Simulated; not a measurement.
What strain does to Ga2PN (ordering on zincblende)

Ga2PN as one 4-atom ordering (P-4m2) on the zincblende lattice, relaxed with r2SCAN in a PAW code. It is tetragonal, P-4m2 (No. 115); a = 3.531 Å, c = 4.957 Å in the conventional setting, 15.45 Å³ an atom. N is surrounded by 4 Ga at 2.04 Å; Ga is surrounded by 2 N at 2.04 Å and 2 P at 2.29 Å; P is surrounded by 4 Ga at 2.29 Å.

The axes x, y and z are those of this cell:
```xyz
4
Lattice="3.5309 0.0000 0.0000 0.0000 3.5309 0.0000 0.0000 0.0000 4.9571" Properties=species:S:1:pos:R:3 pbc="T T T"
N     0.0000    0.0000    0.0000
Ga    0.0000    1.7655    3.9299
P     1.7655    1.7655    2.4786
Ga    1.7655    0.0000    1.0272
```

Unstrained: The HSE06 gap is direct at Γ: 0.326 eV. Meshes: HSE06 6×6×4. Strains are changes of length per length. After each strain the atoms were relaxed again with r2SCAN within the symmetry that the strain leaves, so tilts or polar shifts that break it weren't tested; points keep the names that they have in the unstrained zone. The calculation is spin-unpolarised, and the structure need not be a phase that has been made.

Changes of the least gap in eV (an overlap counts as a negative gap):
```
                                                       strain  volume change (%)  space group   HSE06
                            isotropic -4.59 % on every length              -13.1        P-4m2  -0.009
epitaxial -3.09 % in the xy plane, free normal strain +2.98 %               -3.3        P-4m2  -0.218
```

Isotropic -4.59 % on every length. HSE06: the gap goes from 0.326 to 0.317 eV (-0.009 eV); with HSE06 the top three valence levels at Γ, grouped 2+1 from the top over 687 meV, become 2+1 over 868 meV. For HSE06, dE_g/d ln V = 0.1 eV over this step.

Epitaxial -3.09 % in the xy plane, free normal strain +2.98 %. HSE06: the gap goes from 0.326 to 0.108 eV (-0.218 eV); it turns from direct (Γ) to indirect (R → Γ); so small a gap is at the limit of these settings; with HSE06 the top three valence levels at Γ, grouped 2+1 from the top over 687 meV, become 2+1 over 1196 meV.

The meshes of the hybrids are coarse, so their gaps aren't converged to the digits shown.

The splittings at Γ are without spin-orbit coupling, which regroups them where it is of like size or larger.

Cost: 6 timed runs behind this (inputs of 4 atoms) took 5.7 to 90 s of wall time each (median 42 s), on 2 to 4 threads (processor not recorded). Of these: r2SCAN relaxation, 22 s on 2 threads; HSE06 single point (3 runs), 54 to 90 s each on 2 to 4 threads. The times give a sense of scale, and aren't a controlled comparison. The program was a development build.
